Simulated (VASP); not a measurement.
A run of VASP 6.6.1 is set up as follows.

The input INCAR:

```
SYSTEM = H2CO
ALGO     = Normal         ! electronic algorithm
BPARAM   = 11.95        
CPARAM   = 0.0093       
EDIFF    = 1E-6           ! SCF threshold, eV
ENCUT    = 400            ! plane-wave cutoff, eV
ISIF     = 2              ! what is computed and relaxed
ISMEAR   = 0              ! smearing method
ISYM     = 0            
IVDW_NL  = 2            
LASPH    = .TRUE.         ! aspherical terms in the spheres
LCHARG   = .FALSE.        ! write CHGCAR
LMIXTAU  = .TRUE.       
LREAL    = .FALSE.        ! projectors in reciprocal space
LUSE_VDW = .TRUE.       
LWAVE    = .FALSE.        ! write WAVECAR
METAGGA  = R2SCAN         ! meta-GGA
NBANDS   = 14             ! bands
NELM     = 60             ! most SCF steps
PREC     = Accurate       ! precision mode
SIGMA    = 0.01           ! smearing width, eV
```

KPOINTS

```
k-points
0
G
  1 1 1
  0 0 0
```

File POSCAR:

```
H2CO                                    
1.0
   12.4947659882      0.0000000000      0.0000000000
    0.0000000000     12.9947659882      0.0000000000
    0.0000000000      0.0000000000     13.4947659882
  C               O               H             
     1     1     2
Selective dynamics
Direct
     0.5000190503999988    0.5037871195999983    0.5000098304999980   F   F   F
     0.5280864508128332    0.4155174426898387    0.5141190513277946   T   T   T
     0.5509651736980902    0.5707087617741232    0.5219035328818260   T   T   T
     0.4217421548186554    0.5227948316594434    0.4643863205640079   T   T   T
```

Potentials or basis: VASP PAW PBE potentials, release 64 (C, O, H).

Launch:

```bash
$ cat potpaw_PBE.64/C/POTCAR potpaw_PBE.64/O/POTCAR potpaw_PBE.64/H/POTCAR > POTCAR
$ mpirun -np 1 vasp_gam > vasp.out
```

Task: Predict the gap between the frontier levels.

Result: 4.13 eV.

Task: Estimate the largest force.

Result: 0.661 eV/Å.

Forces on the atoms (eV/Å):
```
C    0.106 -0.353  0.057
O   -0.188  0.625 -0.101
H   -0.110 -0.195 -0.051
H    0.191 -0.078  0.094
```

Caveat: the standard files for N, O and F lose accuracy on very short bonds; the PAW data sets were made with another functional, which shifts forces and pressure a little. r2SCAN opens gaps a little over a GGA but as a rule still falls short of measured ones.

Time and hardware: the VASP run behind this (4 atoms in its input) took 27 min of wall time on one MPI rank of Intel Xeon 6975P-C (Granite Rapids). The host was shared with other jobs, which can slow a run.
